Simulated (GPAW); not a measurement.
# TaP (P6/mmm) in GPAW: reference runs

Reference runs on TaP: the cell as given.

Everything below comes from runs of GPAW 26.7.0. Logs are shortened: lines on timing, memory, paths and dates and some standing lists are left out, and cuts for length are marked. The log counts tension as positive stress, the text compression.

### 1 The structure

It takes space group P6/mmm (No. 191, hexagonal). The conventional cell has a = 2.919 Å, b = 2.919 Å, c = 4.951 Å, α = 90.00°, β = 90.00°, γ = 120.00°. Around Ta (site symmetry 6/mmm) lie 2 P at 2.48 Å. P (site symmetry 6/mmm) is surrounded by 2 Ta at 2.48 Å.

The cell was built by a generator and needn't be a form met in nature.

### 2 Single point, PBE

run.py

```python
from ase import Atoms
from ase.dft.bandgap import bandgap
from ase.io import write
from ase.units import Bohr, GPa
from gpaw import GPAW, PW
from gpaw.elf import elf_from_dft_calculation

atoms = Atoms(['Ta', 'P'],
              cell=[[2.9187007162, 0.0, 0.0],
                    [-1.4593503581, 2.5276689663, 0.0],
                    [0.0, 0.0, 4.95067]],
              scaled_positions=[[0.0, 0.0, 0.5],
                                [0.0, 0.0, 0.0]],
              pbc=True)

calc = GPAW(mode=PW(600),
            xc='PBE',
            kpts={'size': (10, 10, 6), 'gamma': True},
            occupations={'name': 'fermi-dirac', 'width': 0.05},
            nbands=19,
            convergence={'density': 1e-05, 'energy': 1e-05},
            maxiter=150,
            txt='gpaw.txt')
atoms.calc = calc
energy = atoms.get_potential_energy()
forces = atoms.get_forces()
stress = atoms.get_stress()
calc.write('gs.gpw')
write('result.traj', atoms)
print(f'Energy: {energy:.6f} eV')
print('Forces (eV/A):')
print(forces.round(4))
print('Stress (GPa):', (stress / GPa).round(3))
print('Fermi level:', round(calc.get_fermi_level(), 4), 'eV')
print(f'Gap: {bandgap(calc)[0]:.4f} eV, direct: {bandgap(calc, direct=True)[0]:.4f} eV')

# fields on the real-space grid
write('density.cube', atoms, data=calc.get_pseudo_density() * Bohr**3)
write('potential.cube', atoms, data=calc.get_electrostatic_potential())
write('elf.cube', atoms, data=elf_from_dft_calculation(calc).data)
```

Potentials or basis: GPAW PAW data sets (gpaw-data 1.2.1), pw.

The run is started by

```bash
$ OMP_NUM_THREADS=1 python run.py
```

gpaw.txt:

```text
__  _  _
 | _ |_)|_||  |
 |__||  | ||/\| - 26.7.0

Input parameters:
  mode=PW(ecut=600.0),
  convergence={'density': 1e-05, 'energy': 1e-05},
  kpts=MonkhorstPack(size=(10, 10, 6), gamma=True),
  maxiter=150,
  nbands=19,
  occupations=Occupations(name='fermi-dirac', width=0.05),
  xc=XC(name='PBE')

Diagonalizing LCAO Hamiltonian
Converting LCAO to pw mode

       Ta

       P

Atoms  # Å, Bohr magnetons
|   | symbol |        x |        y |        z |    initial magnetic moments |
|---|--------|----------|----------|----------|-----------------------------|
| 0 |     Ta | 0.000000 | 0.000000 | 2.475335 | ( 0.0000,  0.0000,  0.0000) |
| 1 |      P | 0.000000 | 0.000000 | 0.000000 | ( 0.0000,  0.0000,  0.0000) |

Unit cell  # Å
| periodic |         x |        y |        z |  lengths |     angles |
|----------|-----------|----------|----------|----------|------------|
|      yes |  2.918701 | 0.000000 | 0.000000 | 2.918701 |  90.000000 |
|      yes | -1.459350 | 2.527669 | 0.000000 | 2.918701 |  90.000000 |
|      yes |  0.000000 | 0.000000 | 4.950670 | 4.950670 | 120.000000 |

Number of symmetries: 24
Symmetry operations  # r_c * U_cc + t_c -> r_c
|    | kind |            matrix            |
|----|------|------------------------------|
|  0 |  σ   |  1, 1, 0,  0,-1, 0,  0, 0, 1 |
|  1 |  C2  |  1, 1, 0,  0,-1, 0,  0, 0,-1 |
|  2 |  C6  |  1, 1, 0, -1, 0, 0,  0, 0, 1 |
|  3 |  S6  |  1, 1, 0, -1, 0, 0,  0, 0,-1 |
|  4 |  E   |  1, 0, 0,  0, 1, 0,  0, 0, 1 |
|  5 |  σ   |  1, 0, 0,  0, 1, 0,  0, 0,-1 |
|  6 |  σ   |  1, 0, 0, -1,-1, 0,  0, 0, 1 |
|  7 |  C2  |  1, 0, 0, -1,-1, 0,  0, 0,-1 |
|  8 |  σ   |  0, 1, 0,  1, 0, 0,  0, 0, 1 |
|  9 |  C2  |  0, 1, 0,  1, 0, 0,  0, 0,-1 |
| 10 |  C3  |  0, 1, 0, -1,-1, 0,  0, 0, 1 |
| 11 |  S3  |  0, 1, 0, -1,-1, 0,  0, 0,-1 |
| 12 |  C6  |  0,-1, 0,  1, 1, 0,  0, 0, 1 |
| 13 |  S6  |  0,-1, 0,  1, 1, 0,  0, 0,-1 |
| 14 |  σ   |  0,-1, 0, -1, 0, 0,  0, 0, 1 |
| 15 |  C2  |  0,-1, 0, -1, 0, 0,  0, 0,-1 |
| 16 |  σ   | -1, 0, 0,  1, 1, 0,  0, 0, 1 |
| 17 |  C2  | -1, 0, 0,  1, 1, 0,  0, 0,-1 |
| 18 |  C2  | -1, 0, 0,  0,-1, 0,  0, 0, 1 |
| 19 |  i   | -1, 0, 0,  0,-1, 0,  0, 0,-1 |
| 20 |  C3  | -1,-1, 0,  1, 0, 0,  0, 0, 1 |
| 21 |  S3  | -1,-1, 0,  1, 0, 0,  0, 0,-1 |
| 22 |  σ   | -1,-1, 0,  0, 1, 0,  0, 0, 1 |
| 23 |  C2  | -1,-1, 0,  0, 1, 0,  0, 0,-1 |

BZ-sampling:
  Number of BZ points: 600
  Number of IBZ points: 56

  Monkhorst-Pack size: [10, 10, 6]
  Monkhorst-Pack shift: [0.05, 0.05, 0.08333333333333333]

K-points  # in reciprocal-cell coordinates
|     |                                coordinates |     weight |
|-----|--------------------------------------------|------------|
|   0 | (  0.00000000,   0.00000000,   0.00000000) | 0.00166667 |
|   1 | (  0.00000000,   0.00000000,   0.16666667) | 0.00333333 |
|   2 | (  0.00000000,   0.00000000,   0.33333333) | 0.00333333 |
|   3 | (  0.00000000,   0.00000000,   0.50000000) | 0.00166667 |
|   4 | (  0.10000000,   0.00000000,   0.00000000) | 0.01000000 |
|   5 | (  0.10000000,   0.00000000,   0.16666667) | 0.02000000 |
|   6 | (  0.10000000,   0.00000000,   0.33333333) | 0.02000000 |
|   7 | (  0.10000000,   0.00000000,   0.50000000) | 0.01000000 |
|   8 | (  0.20000000,  -0.10000000,   0.00000000) | 0.01000000 |
|   9 | (  0.20000000,  -0.10000000,   0.16666667) | 0.02000000 |
| ... |                                            |            |
|  55 | (  0.50000000,   0.50000000,   0.50000000) | 0.00500000 |

Plane wave coefficients: 1238
Cutoff: 600.0 eV

Spin-components: 1 (collinear spins)
Bands:           19
Projectors:      11
Spin-degeneracy: 2
Datatype:        complex128

Parallelization:
  kpt:    1
  domain: 1
  band:   1

Density:
  Valence electrons: 18.0
  Components: 1
  Grid points: [18 18 28]
  Charge: 0.0  # |e|

Potential:
  Grid points: [18 18 28]

species:
  Ta:
    name:    Tantalum
    Z:       73.0
    valence: 13
    core:    60
    charge:  0.0  # [|e|]
    compensation charges:
      type: gauss
      rc: 0.42  # [Å]
      lmax: 2
    cutoffs:
      filter: 2.36  # [Å]
      core: 3.45  # [Å]
    projectors
    | kind |    occ | energy [eV] | rcut [Å] |
    |------|--------|-------------|----------|
    |   5s |  2.000 |     -72.790 |    1.365 |
    |   6s |  2.000 |      -5.429 |    1.365 |
    |   5p |  6.000 |     -39.427 |    1.349 |
    |   6p |  0.000 |      -1.396 |    1.349 |
    |   5d |  3.000 |      -3.603 |    1.307 |
    |    d |        |      23.609 |    1.307 |

    Using partial waves for Ta as LCAO basis

  P:
    name:    Phosphorus
    Z:       15.0
    valence: 5
    core:    10
    charge:  0.0  # [|e|]
    compensation charges:
      type: gauss
      rc: 0.30  # [Å]
      lmax: 2
    cutoffs:
      filter: 1.69  # [Å]
      core: 1.81  # [Å]
    projectors
    | kind |    occ | energy [eV] | rcut [Å] |
    |------|--------|-------------|----------|
    |   3s |  2.000 |     -13.968 |    0.953 |
    |   3p |  3.000 |      -5.506 |    0.953 |
    |    s |        |      13.244 |    0.953 |
    |    p |        |      21.705 |    0.953 |
    |    d |        |       0.000 |    0.953 |

    Using partial waves for P as LCAO basis

Reference energy: -433475.355060  # eV

eigensolver:
  PPCG
  Converge bands: occupied
  niter=2

density mixing:
  MSR1-Mixer
  Pratt-step length: 0.05
  Maximum mixing coefficient: 0.75
  Old densities: 10
  SVD Regularization: 0.005
  Good broyden scale: 1.0
  Trust region scale: 1.0
  Backstep threshold: 4.0
  History deletion threshold: 6.0
  Fourier metric: weight=20.0, sigma=0.015

occupation numbers:
  Fermi-Dirac:
    width: 0.0500  # eV

poisson solver:
  ecut: 4800.0  # eV

xc functional:
  name: PBE with 2 nearest neighbor stencil

convergence criteria:
- Maximum integral of absolute [dens]ity change: 1e-05 electrons / valence electron
- Maximum [total energy] change in last 3 cyles: 1e-05 eV / valence electron
- Maximum integral of absolute [eigenst]ate change: 4e-08 eV^2 / valence electron
maximum number of iterations: 150

SCF iterations
|iter     | |      energy | eigst |  dens |
|---------|-|-------------|-------|-------|
|iter:   1| |  -14.352597 | +0.04 |       |
|iter:   2| |  -14.301063 | -2.47 | -1.15 |
|iter:   3| |  -14.174587 | -1.97 | -1.19 |
|iter:   4| |  -14.104467 | -2.67 | -1.51 |
|iter:   5| |  -14.104722 | -4.16 | -2.15 |
|iter:   6| |  -14.104679 | -4.60 | -2.42 |
|iter:   7| |  -14.104703c| -6.29 | -3.36 |
|iter:   8| |  -14.104703c| -7.13 | -4.02 |
|iter:   9| |  -14.104703c| -7.71c| -4.68 |
|iter:  10| |  -14.104703c| -8.27c| -5.34c|

Converged in 10 steps
Energy contributions relative to reference atoms: (reference = -433475.355060)

Energy contributions:
  Kinetic:          10.290703
  Coulomb:         -10.595115
  Zero:             -0.268335
  External:          0.000000
  Xc:              -13.524240
  Entropy:          -0.015432
  Spinorbit:         0.000000
  ----------------------------
  Free energy:     -14.112419
  Extrapolated:    -14.104703

dipole moment: (-9.202702, -15.939547, -13.440531)  # |e|*Ang

Fermi level: 9.394
Eigenvalues  # (at kpt = [0.000, 0.000, 0.000])
| band index |      eig [eV] | occ [0-2] |
|------------|---------------|-----------|
|          0 |       -58.181 |     2.000 |
|          1 |       -25.091 |     2.000 |
|          2 |       -24.373 |     2.000 |
|          3 |       -24.373 |     2.000 |
|          4 |        -3.763 |     2.000 |
|          5 |         4.302 |     2.000 |
|          6 |         5.335 |     2.000 |
|          7 |        10.256 |     0.000 |
|          8 |        10.256 |     0.000 |
|          9 |        10.932 |     0.000 |
|         10 |        12.909 |     0.000 |
|         11 |        12.909 |     0.000 |
|         12 |        13.857 |     0.000 |
|         13 |        13.857 |     0.000 |
|         14 |        19.010 |     0.000 |
|        ... |               |           |
|         18 |        22.471 |     0.000 |

No gap
No difference between direct/indirect transitions

Forces  # eV/Ang
|        x |        y |       z |
|----------|----------|---------|
|  0.00000 |  0.00000 | 0.00000 |  # Ta   0
| -0.00000 | -0.00000 | 0.00000 |  # P    1

Stress tensor  # eV/Ang^3
|        x |         y |         z |
|----------|-----------|-----------|
| 0.004420 | -0.000000 |  0.000000 |
| 0.000000 |  0.004420 |  0.000000 |
| 0.000000 |  0.000000 | -0.010280 |

# Writing to gs.gpw (mode='')
```

It took 28 s on 1 thread of Arm Neoverse V1, shared host; peak memory 0.17 GiB.

Results:

```yaml
Free_energy: -14.1124 eV
Pressure: 0.1 GPa
Band_gap_on_the_k_mesh: none (metal or under the smearing width)
```

Levels at points of the mesh, in eV from the Fermi level:
| k point | band 6 | band 7 | band 8 | band 9 | band 10 | band 11 | band 12 | band 13 |
| --- | --- | --- | --- | --- | --- | --- | --- | --- |
| (0.00, 0.00, 0.00) | -5.09 | -4.06 | 0.86 | 0.86 | 1.54 | 3.51 | 3.51 | 4.46 |
| (0.00, 0.00, 0.50) | -7.42 | -3.86 | 0.89 | 0.89 | 2.46 | 2.46 | 5.34 | 6.43 |
| (0.50, 0.50, 0.00) | -5.39 | -3.16 | -2.38 | -0.84 | 1.89 | 2.28 | 3.25 | 4.00 |
| (0.50, 0.50, 0.50) | -6.06 | -4.32 | -2.78 | 0.51 | 0.72 | 1.15 | 4.88 | 6.32 |

The run has no spin-orbit coupling, so splittings on Ta are missing.
